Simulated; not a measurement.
Molecular dynamics on a 2×2×1 supercell (16 atoms) of In2SbN (ordering on wurtzite), relaxed with r2SCAN. Forces come from PBE in a plane-wave code: constant energy and volume (NVE), velocities drawn at 600 K, steps of 1.5 fs. Spin polarisation is off, nuclei are classical, and the run is far too short for thermal averages. The structure comes from a prototype and may be hypothetical.

```yaml
crystal:
  lattice:
    - [7.8454487352, 0.0, 0.0]
    - [-3.9227243676, 6.7943579088, 0.0]
    - [0.0, 0.0, 7.179670452]
  atoms:
    - { symbol: "N", position: [0.3333333333, 0.1666666667, 0.0005517348] }
    - { symbol: Sb, position: [0.1666666667, 0.3333333333, 0.478877857] }
    - { symbol: In, position: [0.3333333333, 0.1666666667, 0.7006669618] }
    - { symbol: In, position: [0.1666666667, 0.3333333333, 0.0699034464] }
    - { symbol: "N", position: [0.3333333333, 0.6666666667, 0.0005517348] }
    - { symbol: Sb, position: [0.1666666667, 0.8333333333, 0.478877857] }
    - { symbol: In, position: [0.3333333333, 0.6666666667, 0.7006669618] }
    - { symbol: In, position: [0.1666666667, 0.8333333333, 0.0699034464] }
    - { symbol: "N", position: [0.8333333333, 0.1666666667, 0.0005517348] }
    - { symbol: Sb, position: [0.6666666667, 0.3333333333, 0.478877857] }
    - { symbol: In, position: [0.8333333333, 0.1666666667, 0.7006669618] }
    - { symbol: In, position: [0.6666666667, 0.3333333333, 0.0699034464] }
    - { symbol: "N", position: [0.8333333333, 0.6666666667, 0.0005517348] }
    - { symbol: Sb, position: [0.6666666667, 0.8333333333, 0.478877857] }
    - { symbol: In, position: [0.8333333333, 0.6666666667, 0.7006669618] }
    - { symbol: In, position: [0.6666666667, 0.8333333333, 0.0699034464] }
kpoints:
  mp_grid: { grid: [3, 3, 2] }
hamiltonian:
  xc: pbe
scf:
  occupations: { method: fermi_dirac, width: 0.052 }
md:
  ensemble: nve
  temperature: 600
  timestep: 1.5
  n_steps: 40
  initial_velocities: maxwell_boltzmann
  seed: 6299
```

Command: `dft run input.yaml --threads 4 --pin off --max-ram 3686MiB --backend cpu --events-out ev --progress --plain --runs-dir out`. Wall time 6.1 min on 4 threads of Arm Neoverse V1, on a shared host, load about 0.6 per core; peak host memory 1.4 GiB.

```tsv
step	t (fs)	T (K)	free energy F from step 0 (meV/atom)	kinetic energy (meV/atom)	largest force (eV/Å)
0	0	600	0.0	72.7	0.16
1	1.5	599	0.1	72.6	0.21
2	3	597	0.4	72.3	0.26
3	4.5	592	0.9	71.8	0.31
4	6	586	1.7	71.0	0.35
5	7.5	579	2.6	70.1	0.40
6	9	569	3.7	69.0	0.45
7	10.5	559	5.0	67.7	0.50
8	12	547	6.4	66.3	0.55
9	13.5	535	7.9	64.8	0.63
10	15	521	9.5	63.2	0.71
11	16.5	507	11.2	61.5	0.79
12	18	493	13.0	59.8	0.86
13	19.5	479	14.7	58.0	0.94
14	21	464	16.4	56.3	1.01
15	22.5	450	18.2	54.6	1.08
16	24	437	19.8	52.9	1.15
17	25.5	423	21.4	51.3	1.22
18	27	411	22.9	49.8	1.28
19	28.5	399	24.4	48.3	1.34
20	30	388	25.8	47.0	1.40
21	31.5	377	27.0	45.7	1.46
22	33	367	28.2	44.5	1.51
23	34.5	358	29.4	43.4	1.56
24	36	349	30.4	42.3	1.60
25	37.5	341	31.4	41.3	1.64
26	39	333	32.4	40.3	1.68
27	40.5	325	33.3	39.4	1.71
28	42	318	34.2	38.5	1.74
29	43.5	311	35.0	37.7	1.76
30	45	304	35.8	36.9	1.78
31	46.5	298	36.6	36.1	1.80
32	48	292	37.4	35.4	1.81
33	49.5	286	38.1	34.6	1.82
34	51	280	38.8	34.0	1.82
35	52.5	275	39.4	33.3	1.82
36	54	270	40.0	32.7	1.81
37	55.5	266	40.5	32.2	1.81
38	57	262	41.0	31.7	1.79
39	58.5	258	41.4	31.3	1.77
40	60	255	41.8	30.9	1.75
```

The temperature goes from 600 K to 255 K in 60 fs. The atoms start on their lattice sites with kinetic energy alone, so much of it first passes into potential energy. The conserved energy stays within 0.02 meV an atom. By the last step the atoms have moved 0.17 Å in the root mean square, the drift of the whole cell taken out, 0.31 Å at most.

Positions (Å) and forces (eV/Å) at step 40:
```
N    2.052   1.249  -0.046    -0.033  -0.404   0.090
Sb   0.101   2.309   3.613    -0.181  -0.412  -0.654
In   2.060   0.922   4.980    -0.035   0.807   0.423
In   0.030   2.156   0.550     0.255   0.625   0.194
N    0.036   4.543   0.020     0.273  -0.021   0.087
Sb  -2.109   5.574   3.406    -0.158  -0.282  -0.845
In  -0.199   4.595   5.044     1.031   0.186   0.127
In  -1.773   5.763   0.489    -0.386   0.075   0.263
N    5.940   1.140   0.062    -0.286   0.238  -0.080
Sb   3.810   2.164   3.182     0.266   0.337   1.701
In   5.794   1.205   5.086     0.006   0.002  -0.804
In   3.934   2.425   0.463     0.248  -0.201  -0.490
N    4.016   4.655   0.081    -0.070   0.112  -0.162
Sb   2.049   5.660   3.430    -0.677   0.024   0.482
In   3.898   4.486   5.115    -0.191  -0.663  -0.358
In   1.988   5.749   0.521    -0.061  -0.424   0.027
```
